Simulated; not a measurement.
**LaGe2: further runs on a relaxed guess**

This session takes a relaxed cell of LaGe2 and sets out to compute bands, density of states and charges.

Method: DFT PBE, scalar-relativistic, plane waves, PAW.

1 further run of the same task is left out (set aside as unsound or not needed). Runs told in other sessions of the task aren't counted.

## Step 1: The structure to begin with

It takes space group P-6m2 (No. 187, hexagonal). The conventional cell has a = 4.979 Å, b = 4.979 Å, c = 4.944 Å, α = 90.00°, β = 90.00°, γ = 120.00°. Around La (site symmetry -6m2) lie 6 Ge at 3.14 Å. Around Ge (site symmetry 3m) lie 2 Ge at 2.44 to 2.51 Å and 3 La at 3.14 Å.

Coordinates:

```
La Ge
1.0
     4.97902    0.00000    0.00000
    -2.48951    4.31196    0.00000
     0.00000    0.00000    4.94449
La Ge
1 2
Direct
  0.00000 0.00000 0.50000
  0.66667 0.33333 0.75338
  0.66667 0.33333 0.24662
```

It is the end of an earlier relaxation with the same method, from a generated guess; it needn't be the stable form of this composition. At a tolerance of 0.05 Å it has space group P-6m2 (No. 187); it has 35.39 Å³/atom, an uncorrected energy of +0.02 eV/atom over the elements.

## Step 2: Bands, states and charges

The input, input.yaml:

```yaml
crystal:
  lattice:
    - [4.9790235655, 0.0, 0.0]
    - [-2.4895117828, 4.3119608938, 0.0]
    - [0.0, 0.0, 4.9444914682]
  atoms:
    - { symbol: La, position: [0.0, 0.0, 0.5] }
    - { symbol: Ge, position: [0.6666666667, 0.3333333333, 0.7533811361] }
    - { symbol: Ge, position: [0.6666666667, 0.3333333333, 0.2466188639] }
basis:
  ecutwfc: 420
kpoints:
  mp_grid: { grid: [12, 12, 10] }
  band_path:
    path:
      - [[0.0, 0.0, 0.0], [0.5, 0.0, 0.0], [0.33333333, 0.33333333, 0.0], [0.0, 0.0, 0.0], [0.0, 0.0, 0.5], [0.5, 0.0, 0.5], [0.33333333, 0.33333333, 0.5], [0.0, 0.0, 0.5]]
      - [[0.5, 0.0, 0.5], [0.5, 0.0, 0.0]]
      - [[0.33333333, 0.33333333, 0.5], [0.33333333, 0.33333333, 0.0]]
    npoints: 14
hamiltonian:
  xc: pbe
scf:
  occupations: { method: gaussian, width: 0.1 }
  n_extra_bands: 7
output:
  forces: true
  stress: true
  eigenvalues: true
  populations: true
  dos: { projected: true, de: 0.02, nscf_kmesh: { grid: [15, 15, 12] } }
  bader: true
  write_density: true
  write_potential: true
  elf: true
  volumetric_format: npy
```

The run is started by

```console
$ dft run input.yaml --threads 1 --pin off --max-ram 2560MiB --backend cpu --events-out ev --progress --plain --runs-dir out
```

The log of the run:

```text
Warning: RAYON_NUM_THREADS=1 ignored (pool sized by the plan → 1); use --threads N
La: projections on atomic orbitals take those of the free atom [Kr 4d10] 4f0 5s2 5p6 5d1 6s2, of charge +0.00 (hamiltonian.pseudopotentials.projection_atoms); the dataset's partial waves leave at most 1.9e-5 of an orbital's norm unspanned inside its sphere
scf.n_extra_bands = 7 over 20 filled bands (N_el = 39.0): the run solves 27 bands
Engine: dft, aarch64-unknown-linux-gnu
Pseudopotentials: kind: paw
Pseudopotential: La, paw, valence charge 11, recommended cutoff 420 eV (normal), La.paw
Pseudopotential: Ge, paw, valence charge 14, recommended cutoff 420 eV (normal), Ge.paw
Functional definition: PBE
  parameter kappa = 0.804
  parameter beta = 0.06672455060314922
  exchange = pbe_x(kappa = kappa, mu = beta*pi^2/3)
  correlation = pbe_c(beta = beta)
Crystal: 3 atoms, lattice volume = 106.155 Å³
Basis set: ecut = 420 eV, 2075 PW (Γ), exchange–correlation on 72×72×72 points (8 copies of the dense FFT grid, shifted against one another)
Bands: 27, of which v1, the nominal top of the filled ones, is band 20 counted from 1 (19 counted from 0)
Symmetry: 12 space group operations
Space group: P-6m2 (ITA 187), of the structure as read, at distance tolerance 4.7e-5 Å
k-points: 114 of 1440 (time reversal used)
Non-local potential: La, projectors of the file, l = 0: 3, l = 1: 2, l = 2: 2, l = 3: 3
Non-local potential: Ge, projectors of the file, l = 0: 2, l = 1: 2, l = 2: 3, l = 3: 1
PAW form: soft (Blöchl's): semilocal exchange-correlation on the pseudo side does not see the compensation charge
PAW one-centre angular grid: La, 590 points (default); XC on 64 Gauss nodes
PAW one-centre angular grid: Ge, 590 points (default); XC on 64 Gauss nodes
Initial density: superposition of atomic densities (neutral atoms: chi_scale 0, normalization atom), corrected by the library's trained network
Initial wavefunctions: pseudopotential atomic-orbital guess
Functional: x = pbe(κ = 0.804, μ = 0.2195149727645171), c = pbe(β = 0.06672455060314922)
SCF iter   1: F=—  HF=-14840.023291 eV  |F-HF|=—  |Δ(HF+E_count)|=         —  Δρ=3.89e-3  dr2=4.34e-2  ethr=1.77e-3  ⟨swp⟩=4.7  Hψ=11137  notcnv=0
preconditioner: auto → LDOS  [metal: Δε(μ)=0.017 eV  Ē_g=5.284 eV  σ=0.100 eV  W_gap=0.09  n_scr=20 (ndim 8)  ℏωp=12.0 eV  f_vac=0.091  D(μ)=2.66/eV (n_scr^D=20)  β→1.0]
SCF iter   2: F=—  HF=-14840.019663 eV  |F-HF|=—  |Δ(HF+E_count)|=   3.63e-3  Δρ=2.50e-3  dr2=1.20e-2  ethr=1.11e-4  ⟨swp⟩=2.0  Hψ=6318  notcnv=0  defer=1
SCF iter   3: F=—  HF=-14840.016798 eV  |F-HF|=—  |Δ(HF+E_count)|=   2.87e-3  Δρ=8.91e-4  dr2=2.13e-3  ethr=3.08e-5  ⟨swp⟩=2.0  Hψ=5041  notcnv=0  defer=4
SCF iter   4: F=—  HF=-14840.016430 eV  |F-HF|=—  |Δ(HF+E_count)|=   3.68e-4  Δρ=3.34e-4  dr2=2.62e-4  ethr=5.47e-6  ⟨swp⟩=2.0  Hψ=5008  notcnv=0  defer=1
SCF iter   5: F=—  HF=-14840.016378 eV  |F-HF|=—  |Δ(HF+E_count)|=   5.15e-5  Δρ=1.36e-4  dr2=2.55e-5  ethr=6.71e-7  ⟨swp⟩=2.0  Hψ=5021  notcnv=0  defer=1
SCF iter   6: F=—  HF=-14840.016392 eV  |F-HF|=—  |Δ(HF+E_count)|=   1.39e-5  Δρ=2.96e-5  dr2=1.12e-6  ethr=6.54e-8  ⟨swp⟩=2.0  Hψ=5207  notcnv=0  defer=1
SCF iter   7: F=-14840.016393 eV  HF=-14840.016393 eV  |F-HF|=2.50e-9  |Δ(HF+E_count)|=   4.96e-7  Δρ=6.84e-6  dr2=3.59e-8  ethr=2.56e-10  ⟨swp⟩=10.5  Hψ=24885  notcnv=0
SCF 1 converged in 7 iterations: F = -14840.016393 eV  dr2 = 3.59e-8
NSCF: frozen V_eff on 129 k-points
NSCF: frozen V_eff on 189 k-points
SCF converged after 7 iterations
Free energy (F): -14840.016393 eV
Harris-Foulkes:  -14840.016393 eV  (|F-HF|=2.50e-9)
Internal energy: -14840.002519 eV  (E = F + TS)
E sigma→0 (E₀):  -14840.009456 eV
Entropy (-TS):   -0.013874 eV (-4.625 meV/atom)
Fermi energy:    6.507875 eV
--- Per-component energies (eV) ---
  E_band       = -435.433486
  E_kinetic    = 411.482244
  E_local      = -6316.763500  (includes V_loc(G=0)·N_el)
  E_nonlocal   = 929.741933
  E_hartree    = 2748.861354
  E_xc         = -288.597659
  E_vxc        = -274.039614  (∫ρ·V_xc dr)
  E_paw        = -9452.997804  (= ΣΔE_a)
  E_vpaw       = -683.576899  (= ΣTr[D̂ρ^β])
  E_aug_tail   = 0.000625  (compensation charges beyond the density's cutoff)
  E_ewald      = -2871.729711
  E_smearing   = -0.013874  (= −TS)
  E_closure    = -0.000000  (closes the sum)
  Σ components = -14840.016393   (vs F -14840.016393, Δ=0.00e0)
--- Forces (eV/Å), atoms counted from 1 ---
  atom   1  La    -0.00000000     0.00000000     0.00000000
  atom   2  Ge    -0.00000000     0.00000000    -0.00036196
  atom   3  Ge    -0.00000000     0.00000000     0.00036196
  max |Σ_I F_I| component: 2.31e-16 eV/Å
--- Stress (GPa, compression-positive) ---
        0.008259       0.000000       0.000000
       -0.000000       0.008259       0.000000
        0.000000       0.000000      -0.008396
  P = ⅓ Tr σ = 0.0027 GPa (0.027 kbar)
--- Band table (eV; the first three rows and the last of 114) ---
  k-point 0: bands = ["-26.5722", "-17.8057", "-17.6181", "-17.6181", "-17.4943", "-17.4943", "-17.4714", "-17.4714", "-17.4441", "-17.4441", "-17.3663", "-10.3435", "-10.2079", "-10.2079", "-3.5420", "2.3769", "2.7582", "4.4563", "4.4563", "7.3162", "7.3162", "7.5240", "8.0532", "8.0532", "8.0608", "8.2178", "8.2454"]
  k-point 1: bands = ["-26.5721", "-17.7950", "-17.6139", "-17.6139", "-17.4937", "-17.4937", "-17.4721", "-17.4721", "-17.4483", "-17.4483", "-17.3769", "-10.3490", "-10.2074", "-10.2074", "-3.4793", "1.4238", "3.8040", "4.5014", "4.5014", "7.1974", "7.1974", "7.6124", "8.0616", "8.0616", "8.0989", "8.2202", "8.2455"]
  k-point 2: bands = ["-26.5717", "-17.7641", "-17.6019", "-17.6019", "-17.4920", "-17.4920", "-17.4743", "-17.4743", "-17.4601", "-17.4601", "-17.4076", "-10.3635", "-10.2061", "-10.2061", "-3.2921", "0.4098", "4.6338", "4.6338", "5.0840", "6.8921", "6.8921", "7.7977", "8.0792", "8.0792", "8.2145", "8.2457", "8.2980"]
  k-point 113: bands = ["-26.5662", "-17.6076", "-17.5634", "-17.5389", "-17.5388", "-17.5271", "-17.5236", "-17.4827", "-17.4819", "-17.4807", "-17.4789", "-10.3681", "-10.3506", "-10.2663", "-1.8564", "-1.5902", "4.6528", "5.4116", "6.0018", "6.2925", "7.8921", "8.0372", "8.0388", "8.0408", "8.0620", "8.1462", "8.1465"]
--- Löwdin populations: 3 sites ---
  site symbol       q [e]
     0     La     10.3646
     1     Ge     14.2858
     2     Ge     14.2858
  spilling = 0.001634 (of n_electrons = 39.000000)
--- Bader charges: 3 sites ---
  site symbol  charge [e]  shift [e]
     0     La      1.4455     0.0000
     1     Ge     -0.7227     0.0000
     2     Ge     -0.7227     0.0000
  estimated error of the sums over rays = 4.8e-4 e
```

It took 1.8 min on 1 thread of Arm Neoverse V2, shared host; peak memory 0.62 GiB.

Site by site:

| atom | Löwdin electrons | Bader charge (e) | Bader volume (Å³) |
| --- | --- | --- | --- |
| La1 | 10.36 | +1.45 | 29.9 |
| Ge2 | 14.29 | -0.72 | 38.1 |
| Ge3 | 14.29 | -0.72 | 38.1 |

From bands.tsv, the levels nearest the Fermi level at the path's corners, in eV from the Fermi level:

| point | band 16 | band 17 | band 18 | band 19 | band 20 | band 21 | band 22 | band 23 |
| --- | --- | --- | --- | --- | --- | --- | --- | --- |
| Γ | -4.13 | -3.75 | -2.05 | -2.05 | 0.81 | 0.81 | 1.02 | 1.54 |
| M | -4.46 | -3.43 | -2.72 | -1.34 | 0.48 | 0.73 | 1.05 | 1.50 |
| K | -4.49 | -3.32 | -2.51 | -1.79 | 0.01 | 0.86 | 1.11 | 1.40 |
| Γ | -4.13 | -3.75 | -2.05 | -2.05 | 0.81 | 0.81 | 1.02 | 1.54 |
| A | -8.29 | -1.25 | -1.25 | -0.59 | -0.59 | 1.37 | 1.45 | 1.63 |
| L | -8.17 | -1.36 | -1.28 | -1.15 | -0.10 | 1.47 | 1.50 | 1.56 |
| H | -8.10 | -1.85 | -1.10 | -0.51 | -0.21 | 1.38 | 1.53 | 1.53 |
| A | -8.29 | -1.25 | -1.25 | -0.59 | -0.59 | 1.37 | 1.45 | 1.63 |
| L | -8.17 | -1.36 | -1.28 | -1.15 | -0.10 | 1.47 | 1.50 | 1.56 |
| M | -4.46 | -3.43 | -2.72 | -1.34 | 0.48 | 0.73 | 1.05 | 1.50 |
| H | -8.10 | -1.85 | -1.10 | -0.51 | -0.21 | 1.38 | 1.53 | 1.53 |
| K | -4.49 | -3.32 | -2.51 | -1.79 | 0.01 | 0.86 | 1.11 | 1.40 |

States per cell in windows of 1 eV, from dos.tsv and pdos.tsv (zero at the Fermi level):

| from | to | total | La 5d | La 4f | Ge 4s | Ge 4p |
| --- | --- | --- | --- | --- | --- | --- |
| -8 | -7 | 0.59 | 0.05 | 0.00 | 0.33 | 0.18 |
| -7 | -6 | 0.47 | 0.04 | 0.00 | 0.26 | 0.15 |
| -6 | -5 | 0.42 | 0.04 | 0.00 | 0.25 | 0.12 |
| -5 | -4 | 0.33 | 0.04 | 0.00 | 0.24 | 0.04 |
| -4 | -3 | 0.27 | 0.03 | 0.00 | 0.02 | 0.21 |
| -3 | -2 | 1.60 | 0.21 | 0.02 | 0.08 | 1.10 |
| -2 | -1 | 3.06 | 0.72 | 0.05 | 0.09 | 2.05 |
| -1 | 0 | 2.11 | 0.62 | 0.09 | 0.06 | 1.28 |

The solved bands begin to run out at 1.6 eV, so nothing above is shown.

A further 30 or so states lie below the table's range.

Density in a lattice plane of the grid's cell (edges 4.98 and 4.94 Å, at 0.333 of the third edge), which holds Ge.

Values in e/Å³, 12 rows by 12 columns:
```
 0.05  0.03  0.02  0.03  0.05  0.12  0.27  0.55  0.79  0.54  0.27  0.12
 0.07  0.04  0.03  0.04  0.07  0.18  0.51  3.12  9.94  2.98  0.50  0.18
 0.12  0.07  0.05  0.06  0.10  0.23  0.74 10.27 42.97  9.60  0.74  0.24
 0.10  0.07  0.06  0.07  0.10  0.21  0.51  2.72  8.25  2.60  0.50  0.21
 0.10  0.10  0.10  0.10  0.10  0.16  0.29  0.51  0.69  0.51  0.29  0.16
 0.11  0.11  0.13  0.11  0.10  0.14  0.22  0.33  0.38  0.33  0.22  0.14
 0.10  0.10  0.10  0.10  0.10  0.16  0.29  0.51  0.69  0.51  0.29  0.16
 0.10  0.07  0.06  0.07  0.10  0.21  0.51  2.72  8.25  2.60  0.50  0.21
 0.12  0.07  0.05  0.06  0.10  0.23  0.74 10.27 42.97  9.60  0.74  0.24
 0.07  0.04  0.03  0.04  0.07  0.18  0.51  3.12  9.94  2.98  0.50  0.18
 0.05  0.03  0.02  0.03  0.05  0.12  0.27  0.55  0.79  0.54  0.27  0.12
 0.04  0.02  0.02  0.02  0.05  0.10  0.20  0.34  0.44  0.34  0.20  0.10
```
Columns run along the first of these edges and rows up along the second, over one cell in 12 and 12 even steps from the bottom left corner. Atoms in the plane (fractional): Ge at (0.67, 0.75), Ge at (0.67, 0.25).

ELF in the same plane.

Ten even steps from ' ' (0.00) to '@' (0.66):
```
==::..      ..::==++**########******########**++
++--..      ..--++####%%##**++++++++++**##%%%%##
**==::      ::==**%%@@%%**++--::::::==++**%%@@%%
##==..      ..==##@@@@%%**==..      ..==**%%@@@@
##--..      ..--##@@@@%%**==..  ..  ..==**%%@@@@
++::..      ..::++%%@@%%**==::      ::==**%%@@%%
==::..........::==##%%%%##++==::::::==++##%%@@##
::..............::++##%%##**++++++++++**##%%##++
::....::::::....::--++######**++++++**######++--
....::::::::......--++**####**********####**++--
::....::::::....::--++######**++++++**######++--
::..............::++##%%##**++++++++++**##%%##++
==::..........::==##%%%%##++==::::::==++##%%@@##
++::..      ..::++%%@@%%**==::      ::==**%%@@%%
##--..      ..--##@@@@%%**==..  ..  ..==**%%@@@@
##==..      ..==##@@@@%%**==..      ..==**%%@@@@
**==::      ::==**%%@@%%**++--::::::==++**%%@@%%
++--..      ..--++####%%##**++++++++++**##%%%%##
==::..      ..::==++**########******########**++
--::..      ..::--==++**####%%%%%%%%%%####**++==
```
Columns run along the first of these edges and rows up along the second, over one cell in 24 and 20 even steps from the bottom left corner. Atoms in the plane (fractional): Ge at (0.67, 0.75), Ge at (0.67, 0.25).

Both are smooth fields of the valence electrons: close to the nuclei they are not physical.

Outside the cores ELF peaks at 0.68 beside Ge, off the lines to its neighbours, 1.3 Å from Ge; 0.55 on the Ge–Ge line, 1.2 Å from Ge.

## Step 3: The same system, input altered

The input, input.yaml:

```yaml
crystal:
  lattice:
    - [4.9790235655, 0.0, 0.0]
    - [-2.4895117828, 4.3119608938, 0.0]
    - [0.0, 0.0, 4.9444914682]
  atom:
    - { symbol: La, position: [0.0, 0.0, 0.5] }
    - { symbol: Ge, position: [0.6666666667, 0.3333333333, 0.7533811361] }
    - { symbol: Ge, position: [0.6666666667, 0.3333333333, 0.2466188639] }
basis:
  ecutwfc: 420
kpoints:
  mp_grid: { grid: [12, 12, 10] }
hamiltonian:
  xc: pbe
scf:
  occupations: { method: gaussian, width: 0.1 }
  max_iter: 60
output:
  forces: true
  eigenvalues: true
  stress: true
```

The run is started by

```console
$ dft run input.yaml --threads 1 --pin off --max-ram 2560MiB --backend cpu --events-out ev --progress --plain --runs-dir out
```

The log of the run:

```text
Error: YAML parse error: error: line 6 column 3: unknown field `atom`, expected one of checkpoint, saddle_side, structure_sha256, lattice, periodic, space_group, setting, atoms, reduce_to_primitive, conventional_axes, supercell, defects, symmetry, host
 --> <input>:6:3
  |
4 |     - [-2.4895117828, 4.3119608938, 0.0]
5 |     - [0.0, 0.0, 4.9444914682]
6 |   atom:
  |   ^ unknown field `atom`, expected one of checkpoint, saddle_side, structure_sha256, lattice, periodic, space_group, setting, atoms, reduce_to_primitive, conventional_axes, supercell, defects, symmetry, host
7 |     - { symbol: La, position: [0.0, 0.0, 0.5] }
8 |     - { symbol: Ge, position: [0.6666666667, 0.3333333333, 0.753381…
  |
```

Wall time 0.02 s (1 thread of Arm Neoverse V2, shared host); peak memory 0.019 GiB.

## Step 4: Why it ended so

The run ended at the input check. Its message: «line 6 column 3: unknown field `atom`, expected one of checkpoint, saddle_side, structure_sha256, lattice, periodic, ...»

One keyword is written wrongly, so the input can't be read.

The cure: correct the name of the key.

## Step 5: Results

```
                 quantity                 value
                      gap          none (metal)
states at the Fermi level  3.24 per eV per cell
            Bader charges  La +1.45, Ge -0.72 e
```

In words: There is no gap at this level. Of the projected weight within 0.25 eV of the Fermi level, the largest part is Ge 4p (54 %) and La 5d (38 %). Bader charges go up to 1.4 e. Spin-orbit coupling is left out, which matters for the bands of La.
